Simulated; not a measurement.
A run on an ordered 8-atom cell of AlIn₃As₄ on the zincblende lattice (I-42m) left the output below. Cell and atoms come from a relaxation with r2SCAN.

The cell given to it:
```cif
data_structure
_symmetry_space_group_name_H-M 'P 1'
_symmetry_Int_Tables_number 1
_cell_length_a 7.3381
_cell_length_b 7.3381
_cell_length_c 7.3381
_cell_angle_alpha 131.765
_cell_angle_beta 131.765
_cell_angle_gamma 70.601
_cell_volume 215.37
loop_
_atom_site_label
_atom_site_type_symbol
_atom_site_fract_x
_atom_site_fract_y
_atom_site_fract_z
_atom_site_occupancy
Al1 Al 0.00000 0.00000 0.00000 1
As1 As 0.35672 0.35672 0.47402 1
In1 In 0.75000 0.25000 0.50000 1
As2 As 0.11731 0.64328 0.00000 1
In2 In 0.50000 0.50000 0.00000 1
As3 As 0.88269 0.88269 0.52598 1
In3 In 0.25000 0.75000 0.50000 1
As4 As 0.64328 0.11731 0.00000 1
```

Main lines of the log:
```
scf.n_extra_bands = 6 over 51 filled bands (N_el = 102.0): the run solves 57 bands
Pseudopotential: Al, paw, valence charge 3, recommended cutoff 420 eV (normal)
Pseudopotential: As, paw, valence charge 15, recommended cutoff 420 eV (normal)
Pseudopotential: In, paw, valence charge 13, recommended cutoff 420 eV (normal)
Functional definition: PBE
  parameter kappa = 0.804
  parameter beta = 0.06672455060314922
  exchange = pbe_x(kappa = kappa, mu = beta*pi^2/3)
  correlation = pbe_c(beta = beta)
Crystal: 8 atoms, lattice volume = 215.374 Å³
Basis set: ecut = 420 eV, 4197 PW (Γ)
Symmetry: 8 space group operations
Space group: I-42m (ITA 121)
k-points: 30 of 216 (time reversal used)
preconditioner: auto → Resta (q_TF=auto, 2.409 Å⁻¹)  ε∞=3.7  [insulator: Δε(μ)=0.184 eV  σ=0.020 eV  ℏωp=19.9 eV]
SCF 1 converged in 7 iterations: F = -36757.931021 eV  dr2 = 3.10e-8
Free energy (F): -36757.931021 eV
Internal energy: -36757.930999 eV  (E = F + TS)
E sigma→0 (E₀):  -36757.931010 eV
Entropy (-TS):   -0.000022 eV (-0.003 meV/atom)
Fermi energy:    7.356811 eV
--- Per-component energies (eV) ---
  E_band       = -1227.960440
  E_kinetic    = 1165.605619
  E_local      = -12142.364595
  E_nonlocal   = -1569.879492
  E_hartree    = 5975.782431
  E_xc         = -1001.926759
  E_vxc        = -643.285313
  E_paw        = -20275.362834
  E_vpaw       = 10.410875
  E_ewald      = -8909.785478
  E_smearing   = -0.000022
--- Forces (eV/Å), atoms counted from 1 ---
  atom   1  Al      0.00000      0.00000      0.00000
  atom   2  As    -0.02048    -0.02048    -0.02693
  atom   3  In      0.00000      0.00000      0.00000
  atom   4  As      0.02048    -0.02048      0.02693
  atom   5  In      0.00000      0.00000      0.00000
  atom   6  As      0.02048      0.02048    -0.02693
  atom   7  In      0.00000      0.00000      0.00000
  atom   8  As    -0.02048      0.02048      0.02693
--- Stress (GPa, compression-positive) ---
        1.971571       0.000000       0.000000
        0.000000       1.971571       0.000000
        0.000000       0.000000       1.974767
  P = ⅓ Tr σ = 1.9726 GPa (19.726 kbar)
--- Band table (eV; the first three rows and the last of 30) ---
  k-point 0: bands = […, 4.4563, 5.1006, 5.1006, 7.1909, 7.2495, 7.2495, 7.4491, 8.8907, 9.2316, 11.2211, …]
  k-point 1: bands = […, 5.0721, 5.2780, 5.4045, 5.4741, 6.7352, 7.1612, 8.8358, 9.1779, 10.2717, 10.6785, …]
  k-point 2: bands = […, 5.3169, 5.6201, 5.6290, 6.0489, 6.1325, 6.8533, 9.3393, 9.4800, 9.7861, 9.8892, …]
  k-point 29: bands = […, 5.0195, 5.1581, 5.8087, 5.8087, 6.0318, 6.0318, 8.8838, 8.8838, 9.0737, 9.2500, …]
```

Task: Reconstruct the input, leaving the band path aside.

Result:
```yaml
crystal:
  # lattice and atoms as above
kpoints:
  mp_grid: { grid: [6, 6, 6] }
hamiltonian:
  xc: pbe
scf:
  occupations: { method: fermi_dirac, width: 0.02 }
  n_extra_bands: 6
output:
  forces: true
  stress: true
  eigenvalues: true
```
A single point prints forces and stress when the output block asks for them. Not every key shows in the log; this is the file that was used, less any keys that only write grids.

Command: `dft run input.yaml --threads 4 --pin off --max-ram 6451MiB --backend cpu --events-out ev --progress --plain --runs-dir out`. Wall time 7.9 s on 4 threads of AMD EPYC 9R45 96-Core Processor (Zen 5), on a shared host, load about 0.6 per core; peak host memory 1.1 GiB.

Simulation only: spin-unpolarised, and no claim that this is the phase found in nature.

No spin-orbit coupling is included; it can move band edges with weight on the heavy atoms by tenths of an eV.
